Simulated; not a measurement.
**Harmonic thermodynamics of LiBH$_{4}$**

All numbers below come from DFT PBE, scalar-relativistic, plane waves, PAW. Cutoff 420 eV, 6×6×4 k-points (Γ-centred), fixed occupations. No spin polarisation. Phonons by linear response, acoustic sum rule imposed.

The cell, relaxed at this level:
```cif
data_structure
_symmetry_space_group_name_H-M 'Cc'
_symmetry_Int_Tables_number 9
_cell_length_a 7.4893
_cell_length_b 4.1080
_cell_length_c 7.4028
_cell_angle_alpha 90.000
_cell_angle_beta 117.464
_cell_angle_gamma 90.000
_cell_volume 202.09
loop_
_atom_site_label
_atom_site_type_symbol
_atom_site_symmetry_multiplicity
_atom_site_Wyckoff_symbol
_atom_site_fract_x
_atom_site_fract_y
_atom_site_fract_z
_atom_site_occupancy
Li1 Li 4 a 0.38154 0.72002 0.87462 1
B1 B 4 a 0.74744 0.82442 0.00062 1
H1 H 4 a 0.68298 0.62717 0.08006 1
H2 H 4 a 0.11073 0.51581 0.36977 1
H3 H 4 a 0.86359 0.01572 0.12818 1
H4 H 4 a 0.33839 0.18598 0.92178 1
```

The structure comes from a generated guess, relaxed at this level; another structure or a mixture of phases may lie lower. The q mesh is coarse, so values between its points are rough.

Force constants from linear response on a 2×2×1 q mesh, interpolated to a fine mesh.

Phonon density of states, in bins of 50 cm⁻¹:
| bin centre (cm⁻¹) | share of modes (%) |
| --- | --- |
| -25 | 0.0 |
| 25 | 0.2 |
| 75 | 2.3 |
| 125 | 7.1 |
| 175 | 7.1 |
| 225 | 7.7 |
| 275 | 10.8 |
| 325 | 6.6 |
| 375 | 3.6 |
| 425 | 4.6 |
| 475 | 0.0 |
| 525 | 0.0 |
| 575 | 0.0 |
| 625 | 0.0 |
| 675 | 0.0 |
| 725 | 0.0 |
| 775 | 0.0 |
| 825 | 0.0 |
| 875 | 0.0 |
| 925 | 0.0 |
| 975 | 0.0 |
| 1025 | 5.6 |
| 1075 | 5.6 |
| 1125 | 0.0 |
| 1175 | 5.6 |
| 1225 | 5.0 |
| 1275 | 6.1 |
| 1325 | 0.0 |
| 1375 | 0.0 |
| 1425 | 0.0 |
| 1475 | 0.0 |
| 1525 | 0.0 |
| 1575 | 0.0 |
| 1625 | 0.0 |
| 1675 | 0.0 |
| 1725 | 0.0 |
| 1775 | 0.0 |
| 1825 | 0.0 |
| 1875 | 0.0 |
| 1925 | 0.0 |
| 1975 | 0.0 |
| 2025 | 0.0 |
| 2075 | 0.0 |
| 2125 | 0.0 |
| 2175 | 0.0 |
| 2225 | 0.0 |
| 2275 | 0.0 |
| 2325 | 5.6 |
| 2375 | 8.5 |
| 2425 | 8.2 |

**Question.** What is the zero-point energy per atom?

**Answer.** 181.7 meV.

**Question.** How large are the vibrational entropy and heat capacity at 300 K?

**Answer.** S = 1.48 k_B and C_V = 1.42 k_B per atom, 47 % of the Dulong–Petit value.

**Question.** Tabulate them against temperature.

**Answer.**
| T (K) | F_vib (meV/atom) | S (k_B/atom) | C_V (k_B/atom) |
| --- | --- | --- | --- |
| 100 | 180.7 | 0.34 | 0.63 |
| 200 | 175.1 | 0.96 | 1.15 |
| 300 | 164.5 | 1.48 | 1.42 |
| 400 | 149.8 | 1.92 | 1.63 |
| 500 | 131.5 | 2.31 | 1.82 |
| 600 | 110.1 | 2.65 | 1.98 |
| 700 | 85.9 | 2.97 | 2.11 |
| 800 | 59.0 | 3.26 | 2.23 |
| 900 | 29.8 | 3.53 | 2.33 |
| 1000 | -1.7 | 3.78 | 2.42 |

Run time: the PBE phonon run behind this took 2.8 min (wall time) on 4 threads of Arm Neoverse V2, with a peak memory of 0.89 GiB. The command was `dft run input.yaml --threads 4 --pin off --max-ram 8192MiB --backend cpu --events-out ev --progress --plain --runs-dir out`. The host was shared, and the program was a development build.
